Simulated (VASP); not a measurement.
# BaTe: optical spectrum of independent particles, by functional and spin-orbit coupling

BaTe, Fm-3m (no. 225), 2 atoms in the cell.

| Functional | Spin-orbit coupling | ε at zero frequency, electronic | Refractive index at 1064 nm | Direct gap on the mesh (eV) |
|---|---|---|---|---|
| PBE | no | 7.12 | 2.81 | 1.71 |
| LDA | no | 7.51 | 2.92 | 1.59 |
| PBEsol | no | 7.40 | 2.88 | 1.62 |
| r2SCAN | no | 6.09 | 2.55 | 2.07 |
| TB-mBJ | no | 5.75 | 2.46 | 2.37 |
| SCAN | no | 6.12 | 2.56 | 2.05 |
| PBE | yes | 7.28 | – | 1.41 |
| TB-mBJ | yes | 5.83 | 2.48 | 2.08 |

Limits: rows 1, 2, 3, 4, 5, 6: spin-orbit coupling is left out, which can matter with atoms this heavy; the pull between electron and hole is left out; rows 1, 2, 3, 4, 6, 7: the onset follows the functional's gap, which semilocal functionals usually make too small.

## Input of the first row

INCAR:
```
PREC = Accurate
ENCUT = 230
ISMEAR = 0
SIGMA = 0.02
EDIFF = 1E-7
LASPH = True
KPAR = 4
LWAVE = True
LCHARG = False
LOPTICS = True
ALGO = Normal
NBANDS = 24
NEDOS = 2000
CSHIFT = 0.1
GGA = PE
```

KPOINTS:
```
k-points
0
Gamma
  8 8 8
```

POSCAR:
```
BaTe
1.0
    0.0000000000      3.4100000000      3.4100000000
    3.4100000000      0.0000000000      3.4100000000
    3.4100000000      3.4100000000      0.0000000000
Ba Te
1 1
Direct
    0.0000000000      0.0000000000      0.0000000000
    0.5000000000      0.5000000000      0.5000000000
```

Commands:
```
cat potpaw_PBE.64/Ba_sv/POTCAR potpaw_PBE.64/Te/POTCAR > POTCAR
mpirun -np 4 vasp_std > vasp.out
```

Changes of row 7 against the first:
```
- NBANDS = 24
+ NBANDS = 48
+ LSORBIT = True
+ MAGMOM = 6*0
+ GGA_COMPAT = False
- mpirun -np 4 vasp_std > vasp.out
+ mpirun -np 4 vasp_ncl > vasp.out
```

VASP 6.6.1 took 4.4 s on 4 cores (Intel Xeon 6975P-C (Granite Rapids)), a shared host.
